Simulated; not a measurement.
MoC single point

input.yaml

```yaml
crystal:
  lattice:
    - [1.45677, 2.523199, 0.0]
    - [-1.45677, 2.523199, 0.0]
    - [0.0, 0.0, 2.838693]
  atoms:
    - { symbol: Mo, position: [0.0, 0.0, 0.0] }
    - { symbol: C, position: [0.6667, 0.6666, 0.5] }
  symmetry: { tolerance: 0.0003 }
kpoints:
  mp_grid: { grid: [13, 13, 12], shift: [0, 0, 0] }
  band_path:
    path:
      - [0.0, 0.0, 0.0]
      - [0.49999998, 0.50000001, 0.0]
      - [0.33333332, 0.6666667, 0.0]
      - [0.0, 0.0, 0.0]
      - [0.0, 0.0, 0.5]
      - [0.49999998, 0.50000001, 0.5]
      - [0.33333332, 0.6666667, 0.5]
      - [0.0, 0.0, 0.5]
      - [0.49999998, 0.50000001, 0.5]
      - [0.49999998, 0.50000001, 0.0]
      - [0.33333332, 0.6666667, 0.5]
    npoints: 6
magnetization:
  spin_polarized: false
scf:
  occupations: { method: fermi_dirac }
  lower_state_search: "off"
  max_iter: 200
hamiltonian:
  pseudopotentials: { kind: paw }
  xc: pbe
basis:
  ecutwfc: 420
  fft_grid_basis: typed
output:
  forces: true
  stress: true
  eigenvalues: true
  bader: true
  populations: true
  elf: true
  write_potential: true
  volumetric_format: npy
  dos:
    e_range: [-12, 8]
    de: 0.05
    projected: { site_lists: { C: [C], Mo: [Mo] } }
checkpoint:
  read: saved_state
```

The saved state is an earlier solution for the same cell, perhaps on another mesh. 

Parts of the output:

```
Warning: the atoms were moved onto the symmetric positions of the space group found under crystal.symmetry.tolerance 3.0e-4 (fractional; no operation is sought that the atoms, as they stand in a round, miss by more than twice it, and no atom is moved by as much as it), and the run uses the moved positions.
Pseudopotentials: kind: paw
Pseudopotential: Mo, paw, valence charge 14, recommended cutoff 420 eV (normal), Mo.paw
Pseudopotential: C, paw, valence charge 4, recommended cutoff 420 eV (normal), C.paw
Functional definition: PBE
  exchange = pbe_x(kappa = kappa, mu = beta*pi^2/3)
  correlation = pbe_c(beta = beta)
Crystal: 2 atoms, lattice volume = 20.868 Å³
Basis set: ecut = 420 eV, 405 PW (Γ), exchange–correlation on 40×40×40 points (8 copies of the dense FFT grid, shifted against one another)
Bands: 13, of which v1, the nominal top of the filled ones, is band 9 counted from 1 (8 counted from 0)
Symmetry: 12 space group operations
Space group: P-6m2 (ITA 187), of the structure as read, at distance tolerance 8.3e-4 Å
k-points: 147 of 2028 (time reversal used)
Initial density: read from a saved state, or passed on in memory by an earlier SCF of this step, an earlier step, the calling program or the single point that the run made first
Functional: x = pbe(κ = 0.804, μ = 0.2195), c = pbe(β = 0.0667)
SCF iter   1: F=—  Δρ=2.54e-3  dr2=8.94e-4
SCF iter   2: F=—  Δρ=1.09e-3  dr2=1.33e-4
SCF iter   3: F=—  Δρ=1.75e-4  dr2=2.34e-6
SCF iter   4: F=—  Δρ=1.63e-5  dr2=1.35e-8
SCF iter   5: F=-5207.2200 eV  Δρ=2.50e-6  dr2=3.77e-10
SCF iter   6: F=-5207.2200 eV  Δρ=5.41e-7  dr2=1.48e-11
Free energy (F): -5207.2200 eV
Harris-Foulkes:  -5207.2200 eV  (|F-HF|=2.55e-11)
Internal energy: -5207.2060 eV  (E = F + TS)
E sigma→0 (E₀):  -5207.2130 eV
Entropy (-TS):   -0.0140 eV (-6.995 meV/atom)
Fermi energy:    19.0081 eV
--- Per-component energies (eV) ---
  E_band       = -37.9440
  E_kinetic    = 529.7179
  E_local      = -863.2935  (includes V_loc(G=0)·N_el)
  E_nonlocal   = 167.5172
  E_hartree    = 283.5093
  E_xc         = -232.4072
  E_vxc        = -289.8131  (∫ρ·V_xc dr)
  E_paw        = -3299.3751  (= ΣΔE_a)
  E_vpaw       = -149.0911  (= ΣTr[D̂ρ^β])
  E_aug_tail   = 0.0000  (compensation charges beyond the density's cutoff)
  E_ewald      = -1792.8746
  E_smearing   = -0.0140  (= −TS)
--- Stress (GPa, compression-positive) ---
       -0.0550       0.0000       0.0000
        0.0000      -0.0550       0.0000
        0.0000       0.0000      -3.7275
  P = ⅓ Tr σ = -1.2792 GPa (-12.792 kbar)
--- Löwdin populations: 2 sites ---
  site symbol       q [e]
     0     Mo     13.3471
     1      C      4.5907
  spilling = 0.0035 (of n_electrons = 18.0000)
--- Bader charges: 2 sites ---
  site symbol  charge [e]  shift [e]
     0     Mo      1.2709     0.0004
     1      C     -1.2709     0.0004
```

Origin: a known structure type with other elements, at an estimated volume, so it need not be a known compound.

Run time: the run behind this (2 atoms in its input) took 11 s of wall time on one thread (processor not recorded). The program was a development build.
